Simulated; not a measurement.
# A two-dimensional sheet of TaO₂ of the 1T type: a line through a two-coordinate scan

One line of a two-coordinate grid on a two-dimensional sheet of TaO₂ of the 1T type (3 atoms in the cell): lattice constant a of the sheet (both vectors scaled alike) is varied, at thickness: height of O2 above O3, all heights scaled alike = 2.301 Å.

Program: an electronic-structure code. Level of theory: DFT PBE+D3(BJ), scalar-relativistic, plane waves, PAW. These are calculated values, not measurements.

20 further runs of the same task are left out: 20 set aside as unsound or not needed. Runs told in other sessions of the task aren't counted.

**1. The system as given**

The structure is trigonal, space group P-3m1 (No. 164). Conventional cell: a = 2.877 Å, b = 2.877 Å, c = 32.000 Å, α = 90.00°, β = 90.00°, γ = 120.00°. Around Ta (site symmetry -3m) lie 6 O at 2.02 Å. O (site symmetry 3m) is surrounded by 3 Ta at 2.02 Å.

As a file:

```
Ta O
1.0
     2.87700    0.00000    0.00000
    -1.43850    2.49156    0.00000
     0.00000    0.00000   32.00000
Ta O
1 2
Direct
  0.00000 0.00000 0.50000
  0.33333 0.66667 0.53595
  0.66667 0.33333 0.46405
```

This is the geometry of the first run shown, built on a cell relaxed beforehand with the same method.

**2. Plan of the line**

Atoms count from 1 in the order of the input.

The lattice constant and the thickness of a sheet are varied, nothing relaxed.

The axes are (1) lattice constant a of the sheet (both vectors scaled alike): 7 values from 2.877 to 3.180 Å; (2) thickness: height of O2 above O3, all heights scaled alike: 7 values from 2.106 to 2.399 Å.

Nothing else is relaxed. Points are written as (first, second).

**3. The run at (2.877 Å, 2.301 Å)**

The sheet is isolated along c: the input cuts the Coulomb interaction between periodic copies.

The input, input.yaml:

```yaml
crystal:
  lattice:
    - [2.877, 0.0, 0.0]
    - [-1.4385, 2.4915550867, 0.0]
    - [0.0, 0.0, 32.0]
  atoms:
    - { symbol: Ta, position: [0.0, 0.0, 0.5] }
    - { symbol: O, position: [0.3333333333, 0.6666666667, 0.535953125] }
    - { symbol: O, position: [0.6666666667, 0.3333333333, 0.464046875] }
  periodic: [true, true, false]
basis:
  ecutwfc: 420
kpoints:
  mp_grid: { grid: [15, 15, 1] }
hamiltonian:
  xc: pbe
  pseudopotentials: { kind: paw, paw: { folder: soft_1 } }
  dispersion: d3bj
scf:
  occupations: { method: gaussian, width: 0.1 }
output:
  forces: true
  stress: true
  eigenvalues: true
```

The run is started by

```bash
> dft run input.yaml --threads 1 --pin off --max-ram 3072MiB --backend cpu --events-out ev --progress --plain --runs-dir out
```

What it wrote (excerpt; [...] marks lines left out):

```text
Warning: RAYON_NUM_THREADS=1 ignored (pool sized by the plan → 1); use --threads N
[...]
Pseudopotentials: kind: paw
Pseudopotential: Ta, paw, valence charge 13, recommended cutoff 420 eV (normal), <dir>
Pseudopotential: O, paw, valence charge 6, recommended cutoff 420 eV (normal), <dir>
Functional definition: PBE
[...]
Crystal: 3 atoms, lattice volume = 229.383 Å³
Basis set: ecut = 420 eV, 4475 PW (Γ), exchange–correlation on 40×40×432 points (8 copies of the dense FFT grid, shifted against one another)
Bands: 17, of which v1, the nominal top of the filled ones, is band 13 counted from 1 (12 counted from 0)
Symmetry: 12 space group operations
Space group: P-3m1 (ITA 164), of the structure as read, at distance tolerance 6.1e-5 Å
k-points: 27 of 225
[...]
SCF iter   1: F=—  HF=-11073.036392 eV  |F-HF|=—  |Δ(HF+E_count)|=         —  Δρ=6.97e-2  dr2=1.13e1  ethr=3.10e-3  ⟨swp⟩=12.2  Hψ=3994  notcnv=0
[...]
SCF iter   8: F=-11070.172901 eV  HF=-11070.172901 eV  |F-HF|=5.38e-8  |Δ(HF+E_count)|=   7.32e-7  Δρ=1.55e-6  dr2=8.02e-9  ethr=4.00e-10  ⟨swp⟩=17.3  Hψ=3795  notcnv=0
[...]
SCF converged after 8 iterations
Free energy (F): -11070.172901 eV
[...]
E sigma→0 (E₀):  -11070.169893 eV
Entropy (-TS):   -0.006016 eV (-2.005 meV/atom)
Fermi energy:    -5.316791 eV
[...]
--- Forces (eV/Å), atoms counted from 1 ---
  atom   1  Ta     0.00000000    -0.00000000     0.00000000
  atom   2  O      0.00000000    -0.00000000     1.27875302
  atom   3  O     -0.00000000     0.00000000    -1.27875302
[...]
--- 2D stress c σ (N/m, compression-positive) ---
       16.618151       0.000000       0.000000
        0.000000      16.618151       0.000000
        0.000000       0.000000       0.000000
  P = ½ c Tr σ = 16.6182 N/m
--- Band table (eV; the first three rows and the last of 27) ---
  k-point 0: bands = ["-74.7758", "-41.5287", "-40.9146", "-40.9146", "-26.8394", "-24.7437", "-13.7622", "-12.5692", "-12.5692", "-10.0939", "-9.2226", "-9.2226", "-4.8040", "-4.8040", "-3.6649", "-1.6716", "-0.3632"]
[...]
```

It took 5.1 s on 1 thread of Intel Xeon Platinum 8488C (Sapphire Rapids), shared host; peak memory 0.5 GiB.

This gives work function 5.32 eV.

**4. Point (2.927 Å, 2.301 Å)**

input.yaml, as its differences from that of step 3:

```diff
@@ -2,4 +2,4 @@
   lattice:
-    - [2.877, 0.0, 0.0]
-    - [-1.4385, 2.4915550867, 0.0]
+    - [2.927, 0.0, 0.0]
+    - [-1.4635, 2.5348563569, 0.0]
     - [0.0, 0.0, 32.0]
```

The run is started by

```bash
> dft run input.yaml --threads 1 --pin off --max-ram 3072MiB --backend cpu --events-out ev --progress --plain --runs-dir out
```

What it wrote (excerpt; [...] marks lines left out):

```text
[...]
SCF converged after 8 iterations
Free energy (F): -11070.377264 eV
[...]
E sigma→0 (E₀):  -11070.374231 eV
Entropy (-TS):   -0.006066 eV (-2.022 meV/atom)
Fermi energy:    -5.297892 eV
[...]
--- Forces (eV/Å), atoms counted from 1 ---
  atom   1  Ta     0.00000000    -0.00000000     0.00000000
  atom   2  O      0.00000000    -0.00000000     0.62713281
  atom   3  O     -0.00000000     0.00000000    -0.62713281
[...]
--- 2D stress c σ (N/m, compression-positive) ---
        9.639959       0.000000       0.000000
       -0.000000       9.639959       0.000000
        0.000000       0.000000       0.000000
  P = ½ c Tr σ = 9.6400 N/m
--- Band table (eV; the first three rows and the last of 27) ---
  k-point 0: bands = ["-74.9024", "-41.5725", "-41.0756", "-41.0756", "-26.6450", "-24.7048", "-13.5314", "-12.4668", "-12.4668", "-9.9680", "-9.2199", "-9.2199", "-4.8887", "-4.8887", "-3.6523", "-1.9734", "-0.3885"]
[...]
```

Run time: 5.1 s. Hardware: 1 thread of Intel Xeon Platinum 8488C (Sapphire Rapids), shared host; peak memory 0.51 GiB.

Read from this run: work function 5.30 eV.

**5. The run at (2.978 Å, 2.301 Å)**

input.yaml, as its differences from that of step 4:

```diff
@@ -2,4 +2,4 @@
   lattice:
-    - [2.927, 0.0, 0.0]
-    - [-1.4635, 2.5348563569, 0.0]
+    - [2.978, 0.0, 0.0]
+    - [-1.489, 2.5790236525, 0.0]
     - [0.0, 0.0, 32.0]
```

The run is started by

```bash
> dft run input.yaml --threads 1 --pin off --max-ram 3072MiB --backend cpu --events-out ev --progress --plain --runs-dir out
```

What it wrote (excerpt; [...] marks lines left out):

```text
[...]
SCF converged after 8 iterations
Free energy (F): -11070.483375 eV
[...]
E sigma→0 (E₀):  -11070.480093 eV
Entropy (-TS):   -0.006564 eV (-2.188 meV/atom)
Fermi energy:    -5.288583 eV
[...]
--- Forces (eV/Å), atoms counted from 1 ---
  atom   1  Ta     0.00000000     0.00000000     0.00000000
  atom   2  O     -0.00000000    -0.00000000     0.04049866
  atom   3  O     -0.00000000     0.00000000    -0.04049866
[...]
--- 2D stress c σ (N/m, compression-positive) ---
        3.582029       0.000000       0.000000
       -0.000000       3.582029       0.000000
        0.000000       0.000000       0.000000
  P = ½ c Tr σ = 3.5820 N/m
--- Band table (eV; the first three rows and the last of 27) ---
  k-point 0: bands = ["-75.0328", "-41.6298", "-41.2307", "-41.2307", "-26.4466", "-24.6507", "-13.3010", "-12.3569", "-12.3569", "-9.8412", "-9.2082", "-9.2082", "-4.9714", "-4.9714", "-3.6697", "-2.2518", "-0.4201"]
[...]
```

It took 5.2 s on 1 thread of Intel Xeon Platinum 8488C (Sapphire Rapids), shared host; peak memory 0.52 GiB.

Read from this run: work function 5.29 eV.

**6. Grid point (3.028 Å, 2.301 Å)**

input.yaml, as its differences from that of step 5:

```diff
@@ -2,4 +2,4 @@
   lattice:
-    - [2.978, 0.0, 0.0]
-    - [-1.489, 2.5790236525, 0.0]
+    - [3.028, 0.0, 0.0]
+    - [-1.514, 2.6223249227, 0.0]
     - [0.0, 0.0, 32.0]
```

The run is started by

```bash
> dft run input.yaml --threads 1 --pin off --max-ram 3072MiB --backend cpu --events-out ev --progress --plain --runs-dir out
```

What it wrote (excerpt; [...] marks lines left out):

```text
Warning: RAYON_NUM_THREADS=1 ignored (pool sized by the plan → 1); use --threads N
[...]
[... 4 set-up lines as earlier in the session ...]
[...]
Crystal: 3 atoms, lattice volume = 254.093 Å³
Basis set: ecut = 420 eV, 4895 PW (Γ), exchange–correlation on 48×48×432 points (8 copies of the dense FFT grid, shifted against one another)
Bands: 17, of which v1, the nominal top of the filled ones, is band 13 counted from 1 (12 counted from 0)
[... 1 set-up line as earlier in the session ...]
Space group: P-3m1 (ITA 164), of the structure as read, at distance tolerance 6.3e-5 Å
k-points: 27 of 225
[...]
SCF iter   1: F=—  HF=-11073.623872 eV  |F-HF|=—  |Δ(HF+E_count)|=         —  Δρ=6.73e-2  dr2=1.27e1  ethr=3.10e-3  ⟨swp⟩=11.7  Hψ=3803  notcnv=0
[...]
SCF iter   8: F=-11070.499424 eV  HF=-11070.499424 eV  |F-HF|=8.52e-8  |Δ(HF+E_count)|=   1.42e-6  Δρ=1.81e-6  dr2=1.14e-8  ethr=4.00e-10  ⟨swp⟩=16.3  Hψ=3589  notcnv=0
[...]
SCF converged after 8 iterations
Free energy (F): -11070.499424 eV
[...]
E sigma→0 (E₀):  -11070.495616 eV
Entropy (-TS):   -0.007618 eV (-2.539 meV/atom)
Fermi energy:    -5.289877 eV
[...]
--- Forces (eV/Å), atoms counted from 1 ---
  atom   1  Ta    -0.00000000     0.00000000     0.00000000
  atom   2  O     -0.00000000    -0.00000000    -0.46784097
  atom   3  O      0.00000000     0.00000000     0.46784097
[...]
--- 2D stress c σ (N/m, compression-positive) ---
       -1.449053      -0.000000      -0.000000
        0.000000      -1.449053       0.000000
        0.000000       0.000000       0.000000
  P = ½ c Tr σ = -1.4491 N/m
--- Band table (eV; the first three rows and the last of 27) ---
  k-point 0: bands = ["-75.1593", "-41.6948", "-41.3735", "-41.3735", "-26.2527", "-24.5857", "-13.0798", "-12.2444", "-12.2444", "-9.7187", "-9.1891", "-9.1891", "-5.0486", "-5.0486", "-3.7193", "-2.4880", "-0.4573"]
[...]
```

It took 5.5 s on 1 thread of Intel Xeon Platinum 8488C (Sapphire Rapids), shared host; peak memory 0.54 GiB.

Read from this run: work function 5.29 eV.

**7. The run at (3.129 Å, 2.301 Å)**

input.yaml, as its differences from that of step 6:

```diff
@@ -2,4 +2,4 @@
   lattice:
-    - [3.028, 0.0, 0.0]
-    - [-1.514, 2.6223249227, 0.0]
+    - [3.129, 0.0, 0.0]
+    - [-1.5645, 2.7097934885, 0.0]
     - [0.0, 0.0, 32.0]
```

The run is started by

```bash
> dft run input.yaml --threads 1 --pin off --max-ram 3072MiB --backend cpu --events-out ev --progress --plain --runs-dir out
```

What it wrote (excerpt; [...] marks lines left out):

```text
Warning: RAYON_NUM_THREADS=1 ignored (pool sized by the plan → 1); use --threads N
[...]
[... 4 set-up lines as earlier in the session ...]
[...]
Crystal: 3 atoms, lattice volume = 271.326 Å³
Basis set: ecut = 420 eV, 5279 PW (Γ), exchange–correlation on 48×48×432 points (8 copies of the dense FFT grid, shifted against one another)
Bands: 17, of which v1, the nominal top of the filled ones, is band 13 counted from 1 (12 counted from 0)
[... 1 set-up line as earlier in the session ...]
Space group: P-3m1 (ITA 164), of the structure as read, at distance tolerance 6.5e-5 Å
k-points: 27 of 225
[...]
SCF iter   1: F=—  HF=-11073.645553 eV  |F-HF|=—  |Δ(HF+E_count)|=         —  Δρ=6.61e-2  dr2=1.37e1  ethr=3.10e-3  ⟨swp⟩=11.0  Hψ=3659  notcnv=0
[...]
SCF iter   8: F=-11070.309653 eV  HF=-11070.309653 eV  |F-HF|=3.86e-8  |Δ(HF+E_count)|=   1.34e-6  Δρ=3.30e-6  dr2=3.94e-8  ethr=4.00e-10  ⟨swp⟩=16.6  Hψ=3739  notcnv=0
[...]
SCF converged after 8 iterations
Free energy (F): -11070.309653 eV
[...]
E sigma→0 (E₀):  -11070.304195 eV
Entropy (-TS):   -0.010918 eV (-3.639 meV/atom)
Fermi energy:    -5.318118 eV
[...]
--- Forces (eV/Å), atoms counted from 1 ---
  atom   1  Ta    -0.00000000     0.00000000     0.00000000
  atom   2  O     -0.00000000     0.00000000    -1.32029440
  atom   3  O      0.00000000    -0.00000000     1.32029440
[...]
--- 2D stress c σ (N/m, compression-positive) ---
       -9.341370       0.000000       0.000000
        0.000000      -9.341370       0.000000
        0.000000       0.000000       0.000000
  P = ½ c Tr σ = -9.3414 N/m
--- Band table (eV; the first three rows and the last of 27) ---
  k-point 0: bands = ["-75.4047", "-41.8418", "-41.6344", "-41.6344", "-25.8658", "-24.4266", "-12.6474", "-12.0048", "-12.0048", "-9.4780", "-9.1304", "-9.1304", "-5.1917", "-5.1917", "-3.9209", "-2.8412", "-0.6497"]
[...]
```

Wall time 5.9 s (1 thread of Intel Xeon Platinum 8488C (Sapphire Rapids), shared host); peak memory 0.55 GiB.

This gives work function 5.32 eV.

**8. Changed: symmetry.detect false, occupations.method cold, mixing.algorithm anderson, mixing.beta 0.5, mixing.ndim 8, ecutwfc left out**

input.yaml, as its differences from that of step 7:

```diff
@@ -10,4 +10,3 @@
   periodic: [true, true, false]
-basis:
-  ecutwfc: 420
+  symmetry: { detect: false }
 kpoints:
@@ -19,6 +18,7 @@
 scf:
-  occupations: { method: gaussian, width: 0.1 }
+  occupations: { method: cold, width: 0.1 }
+  mixing: { algorithm: anderson, beta: 0.5, ndim: 8 }
 output:
   forces: true
+  eigenvalues: true
   stress: true
-  eigenvalues: true
```

The run is started by

```bash
> dft run input.yaml --threads 1 --pin off --max-ram 3072MiB --backend cpu --events-out ev --progress --plain --runs-dir out
```

What it wrote (excerpt; [...] marks lines left out):

```text
Warning: RAYON_NUM_THREADS=1 ignored (pool sized by the plan → 1); use --threads N
[...]
[... 4 set-up lines as earlier in the session ...]
[...]
Crystal: 3 atoms, lattice volume = 271.326 Å³
Basis set: ecut = 420 eV, 5279 PW (Γ), exchange–correlation on 48×48×432 points (8 copies of the dense FFT grid, shifted against one another)
Bands: 17, of which v1, the nominal top of the filled ones, is band 13 counted from 1 (12 counted from 0)
Symmetry: 1 space group operations
k-points: 113 of 225 (time reversal used)
[...]
SCF iter   1: F=—  HF=-11073.642242 eV  |F-HF|=—  |Δ(HF+E_count)|=         —  Δρ=6.61e-2  dr2=1.37e1  ethr=3.10e-3  ⟨swp⟩=11.2  Hψ=15314  notcnv=0
[...]
Stability not checked: this state was not tested for a lower state beside it, because cold or Methfessel-Paxton smearing, or corrected tetrahedra, fill the levels in a way that the test cannot read (fill_not_monotonic; see scf.lower_state_search)
Free energy (F): -11070.304459 eV
[...]
E sigma→0 (E₀):  -11070.304480 eV
Entropy (-TS):   0.000063 eV (0.021 meV/atom)
Fermi energy:    -5.323271 eV
[...]
--- Forces (eV/Å), atoms counted from 1 ---
  atom   1  Ta     0.00000006     0.00000007     0.00000047
  atom   2  O     -0.00000041    -0.00000026    -1.30550348
  atom   3  O      0.00000035     0.00000014     1.30550314
[...]
--- 2D stress c σ (N/m, compression-positive) ---
       -9.394943       0.000000       0.000000
        0.000000      -9.394943       0.000000
        0.000000       0.000000       0.000000
  P = ½ c Tr σ = -9.3949 N/m
--- Band table (eV; the first three rows and the last of 113) ---
  k-point 0: bands = ["-75.4143", "-41.8487", "-41.6447", "-41.6447", "-25.8699", "-24.4302", "-12.6514", "-12.0102", "-12.0102", "-9.4806", "-9.1341", "-9.1341", "-5.1991", "-5.1991", "-3.9257", "-2.8456", "-0.6561"]
[...]
```

Run time: 35 s. Hardware: 1 thread of Intel Xeon Platinum 8488C (Sapphire Rapids), shared host; peak memory 0.81 GiB.

| run | ending | energy change | gap (eV) | force (eV/Å) | cycles | time |
| --- | --- | --- | --- | --- | --- | --- |
| step 7 | converged | 0 | 0.00 | 1.32 | 8 | 5.9 s |
| variant | converged | -0.1 meV/atom (σ→0) | 0.00 | 1.31 | 10 | 35 s |

Changing the use of symmetry, smearing and mixing leaves the energy as it was (-0.1 meV/atom). Cost: 10 SCF cycles against 8, 35 s against 5.9 s.

**9. The run at (3.180 Å, 2.301 Å)**

input.yaml, as its differences from that of step 7:

```diff
@@ -2,4 +2,4 @@
   lattice:
-    - [3.129, 0.0, 0.0]
-    - [-1.5645, 2.7097934885, 0.0]
+    - [3.18, 0.0, 0.0]
+    - [-1.59, 2.753960784, 0.0]
     - [0.0, 0.0, 32.0]
```

The run is started by

```bash
> dft run input.yaml --threads 1 --pin off --max-ram 3072MiB --backend cpu --events-out ev --progress --plain --runs-dir out
```

What it wrote (excerpt; [...] marks lines left out):

```text
[...]
SCF converged after 8 iterations
Free energy (F): -11070.119919 eV
[...]
E sigma→0 (E₀):  -11070.113404 eV
Entropy (-TS):   -0.013028 eV (-4.343 meV/atom)
Fermi energy:    -5.341068 eV
[...]
--- Forces (eV/Å), atoms counted from 1 ---
  atom   1  Ta     0.00000000     0.00000000     0.00000000
  atom   2  O     -0.00000000     0.00000000    -1.67374735
  atom   3  O      0.00000000    -0.00000000     1.67374735
[...]
--- 2D stress c σ (N/m, compression-positive) ---
      -12.375260       0.000000       0.000000
        0.000000     -12.375260       0.000000
        0.000000       0.000000       0.000000
  P = ½ c Tr σ = -12.3753 N/m
--- Band table (eV; the first three rows and the last of 27) ---
  k-point 0: bands = ["-75.5216", "-41.9201", "-41.7529", "-41.7529", "-25.6739", "-24.3357", "-12.4363", "-11.8786", "-11.8786", "-9.3600", "-9.0921", "-9.0921", "-5.2577", "-5.2577", "-4.0641", "-2.9646", "-0.8675"]
[...]
```

Wall time 5.5 s (1 thread of Intel Xeon Platinum 8488C (Sapphire Rapids), shared host); peak memory 0.56 GiB.

Read from this run: work function 5.34 eV.

**10. What came out**

| lattice constant a of the sheet (both vectors scaled alike) (Å) | step | energy (meV/atom) | slope (meV/atom per Å) | work function of the top face (eV) |
| --- | --- | --- | --- | --- |
| 2.877 | 3 | 109 | −1723 | 5.317 |
| 2.927 | 4 | 41 | −1017 | 5.298 |
| 2.978 | 5 | 5 | −384 | 5.289 |
| 3.028 | 6 | 0 | 158 | 5.290 |
| 3.079 | – | 21 | 641 | 5.300 |
| 3.129 | 7 | 63 | 1053 | 5.318 |
| 3.180 | 9 | 126 | 1418 | 5.341 |

Energies count from the lowest point of the line. Rows without a step come from runs not printed here or follow by symmetry. Slopes come from the forces (and the stress, where the cell changes), not from differences of energies.

```
                                                                                                                                                          run        outcome
step 8, run with symmetry.detect false, occupations.method cold, mixing.algorithm anderson, mixing.beta 0.5, mixing.ndim 8, ecutwfc left out (against step 7)  -0.1 meV/atom
```

In words: The lowest point computed on the line is at 3.028 Å. Energies and slopes round the minimum, fitted together, put the minimum at 3.0126 Å, with a curvature of about 11000 meV/atom per Å². The highest point computed, at 3.180 Å, lies 126 meV/atom above the lowest. This is one cut through a surface in two coordinates; the map's lowest point lies off it. Spin-orbit coupling is left out for Ta. The final runs have no spin polarisation, so a magnetic state may lie lower.
